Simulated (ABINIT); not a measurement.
Crystal: CrN.

```
CELL_PARAMETERS angstrom
2.50869 0.00000 0.00000
0.00000 2.50869 0.00000
0.00000 0.00000 2.50869
ATOMIC_POSITIONS crystal
Cr 0.50000 0.50000 0.50000
N 0.00000 0.00000 0.00000
```

The cell was built by a generator and needn't be a form met in nature.

```yaml
Program: ABINIT 10.8.3 (patched build)
Task: relaxation of cell and atoms
Functional: PBEsol
Potentials_or_basis: JTH PAW PBE v2.0
Cutoff: 707 eV
k_mesh: 8 × 8 × 8
Occupations: fermi-dirac, width 0.05 eV
Spin: collinear spin, ferromagnetic start
Starting_moments: "[3.0, 0.0] μB"
Hubbard_terms: Cr d U = 3 eV, J = 0.7 eV
```

At the start: pressure -12.3 GPa; volume 7.89 Å³/atom.

Task: Where does the relaxation end?

Result: Over 4 steps the energy falls by 12.1 meV/atom and the volume is 7.59 Å³/atom (-3.8 %); space group Pm-3m (No. 221, to 0.05 Å); moment 0.60 μB per cell.

The path:
```csv
step,energy change (eV),largest force (eV/Å),pressure (GPa),volume (Å³)
1,0.0000,0.0000,-12.30,15.79
2,-0.0242,0.0000,-0.46,15.20
3,-0.0242,0.0000,0.02,15.18
4,-0.0242,0.0000,0.00,15.18
```

Final structure:
```
CELL_PARAMETERS angstrom
2.47611 0.00000 0.00000
0.00000 2.47611 0.00000
0.00000 0.00000 2.47611
ATOMIC_POSITIONS crystal
Cr 0.50000 0.50000 0.50000
N 0.00000 0.00000 0.00000
```

Caveat: Libxc's GGAs can fail where the two spin gradients oppose each other; the PAW data sets were made with another functional, which shifts forces and pressure a little; a cell with one magnetic atom can't hold antiferromagnetic order, which such compounds often take.

The PBEsol+U cell relaxation behind this (2 atoms in its input) needed 4.9 min of wall time on one thread of Arm Neoverse N1. The command was `abinit run.abi > log 2>&1`. The host was shared with other jobs, which can slow a run.
